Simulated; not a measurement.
Here is an unrelaxed guess for Pt2Br.

```yaml
crystal:
  lattice:
    - [3.13000, 0.00000, 0.00000]
    - [0.00000, 3.13000, 0.00000]
    - [0.00000, 0.00000, 5.96333]
  atoms:
    - { symbol: Pt, position: [0.50000, 0.50000, 0.72860] }
    - { symbol: Pt, position: [0.50000, 0.50000, 0.27140] }
    - { symbol: Br, position: [0.00000, 0.00000, 0.00000] }
```

The calculation used DFT PBE, scalar-relativistic, plane waves, PAW. Settings: cutoff 420 eV, Γ-centred mesh 6×6×4 on the computed 3-atom cell, Gaussian smearing of 0.10 eV; no spin polarisation.

The zero of energy is the elements' standard structures at the same level; no fitted shifts are applied. The references include crystalline Br.

Question: How far from equilibrium is it?

Answer: The pressure is -0.3 GPa (the mean over three directions, positive in compression), the largest force is 1.11 eV/Å, and the energy is +1.05 eV/atom against the elements. The shortest distance is 2.73 Å.

Question: How much does it gain on relaxing, and where does it end?

Answer: Relaxing gains about 0.30 eV/atom (the start's value is from the coarse mesh, so the gain is rough) in 38 ionic steps and ends at +0.75 eV/atom on the finer mesh. The symmetry stays P4/mmm (No. 123). The volume per atom grows by 26.6 %, from 19.5 to 24.6 Å³. The shortest distance goes from 2.73 Å (Pt–Pt) to 2.51 Å (Pt–Pt). The ratio c/a of the conventional cell changes by a factor of 2.01. Conventional cell: a = 2.681 Å, c = 10.286 Å. Around Pt lie 1 Pt at 2.51 Å and 4 Pt at 2.68 Å; Br has 4 Br at 2.68 Å.

The last run used an 18×18×6 mesh (in the run's order of axes) for its 3-atom cell and Gaussian smearing of 0.10 eV. Weakly bound directions are ill-defined at this level, which has no dispersion term. These runs have no spin–orbit coupling, which can matter for Pt. An odd number of electrons in the primitive cell allows no gap without spin; a larger cell or a magnetic state could open one. The reference form of Br is held partly by dispersion forces, which this level lacks. The relaxation can't lower the symmetry of the start. Symmetry constrained the relaxation, so the result can be a saddle point. Another cell of Pt2Br relaxed alike, in P4/mmm, lies 79 meV/atom lower, so this cell isn't the stable form at this level.

Wall-clock times with 3 atoms in the input, where recorded: PBE single point (3 runs), 2.7 to 9.9 s each; PBE cell relaxation (4 runs), 53 s to 4.8 min each. They ran on one thread of Arm Neoverse V1. Launch command: `dft run input.yaml --threads 1 --pin off --max-ram 2560MiB --backend cpu --events-out ev --progress --plain --runs-dir out`. Each time covers all that its run computed. The hosts were shared, so the times are rough. The program was a development build.
